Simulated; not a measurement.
# CdO: computed properties

Computed with DFT PBE, scalar-relativistic, plane waves, PAW.

Cutoff 420 eV; k points 10×10×10 on the computed 8-atom cell (Γ-centred); Gaussian smearing, width 0.10 eV; no spin polarisation.

The structure is relaxed at this level of theory with its symmetry kept, and needn't be the ground state of this composition.

```cif
data_structure
_symmetry_space_group_name_H-M 'I4/mcm'
_symmetry_Int_Tables_number 140
_cell_length_a 7.7143
_cell_length_b 7.7143
_cell_length_c 4.7861
_cell_angle_alpha 90.000
_cell_angle_beta 90.000
_cell_angle_gamma 90.000
_cell_volume 284.83
loop_
_atom_site_label
_atom_site_type_symbol
_atom_site_symmetry_multiplicity
_atom_site_Wyckoff_symbol
_atom_site_fract_x
_atom_site_fract_y
_atom_site_fract_z
_atom_site_occupancy
Cd1 Cd 8 h 0.84933 0.34933 0.00000 1
O1 O 8 h 0.14679 0.35321 0.00000 1
```

| Item | Value |
| --- | --- |
| Space group | I4/mcm (No. 140) |
| Volume per atom | 17.80 Å³ |
| Formation energy from the elements' standard states (uncorrected) | -0.961 eV/atom |
| Kohn–Sham band gap | none (metal) |
| Density of states at the Fermi level | 0.0 states/eV per cell |
| Orbital (Löwdin) character within 0.5 eV of the Fermi level | O 2p 84 %, Cd 4d 12 % |
| Bader charge by site (e) | Cd (4 in the cell) 1.15, O (4 in the cell) -1.15 |

The cell was found from a structure generator's guess, not taken from experiment. Löwdin shares on free-atom orbitals overweight diffuse shells.

Wall time of the runs with 8 atoms in the input, where recorded: PBE cell relaxation, 31 s; PBE single point, 63 s. They ran on 4 threads of Arm Neoverse V2. Launch command: `dft run input.yaml --threads 4 --pin off --max-ram 8192MiB --backend cpu --events-out ev --progress --plain --runs-dir out`. The times give a sense of scale, and aren't a controlled comparison. The hosts were shared with other jobs. The program was a development build.
